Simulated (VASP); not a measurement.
Input of a VASP 6.6.1 run:

Contents of POSCAR:

```
MgSe
1.0
    0.0000000000      2.9735414855      2.9735414855
    2.9735414855      0.0000000000      2.9735414855
    2.9735414855      2.9735414855      0.0000000000
Mg Se
1 1
Direct
    0.0000000000      0.0000000000      0.0000000000
    0.2500000000      0.2500000000      0.2500000000
```

File INCAR.step1:

```
PREC = Accurate ; ENCUT = 520
EDIFF = 1E-5 ; ISMEAR = 0
SIGMA = 0.01 ; LREAL = F
LASPH = T ; NELM = 100
ALGO = Normal ; ISIF = 2
LWAVE = T ; NBANDS = 11
GGA = PE
```

File INCAR.step2:

```
PREC = Accurate ; ENCUT = 520
EDIFF = 1E-7 ; ISMEAR = 0
SIGMA = 0.01 ; LREAL = F
LASPH = T ; NELM = 100
ALGO = Normal ; ISIF = 2
LWAVE = F ; LCHARG = T
GGA = PE ; LHFCALC = T
AEXX = 0.15 ; HFSCREEN = 0.3
PRECFOCK = Normal ; LELF = T
LVHAR = T ; NBANDS = 11
ISTART = 1
```

File KPOINTS:

```
regular mesh
0
Gamma
  4 4 4
```

Potentials or basis: VASP PAW PBE potentials, release 64 (Mg, Se).

The run is started by

```bash
$ cat potpaw_PBE.64/Mg/POTCAR potpaw_PBE.64/Se/POTCAR > POTCAR
$ cp INCAR.step1 INCAR
$ mpirun -np 1 vasp_std > vasp.out
$ cp INCAR.step2 INCAR
$ mpirun -np 1 vasp_std > vasp.out
```

(1) What does it give for the pressure?

(2) What does it give for the band gap on the k mesh?

Results:

(1) 0.6 GPa.

(2) 3.10 eV, direct.

Caveat: the k mesh is coarse (spacing up to 0.46 Å⁻¹), so the values aren't converged; the PAW data sets were made with another functional, which shifts forces and pressure a little.

The VASP run behind this (2 atoms in its input) took 68 s of wall time on one MPI rank of Intel Xeon Platinum 8559C (Emerald Rapids). The host was shared with other jobs, which can slow a run.
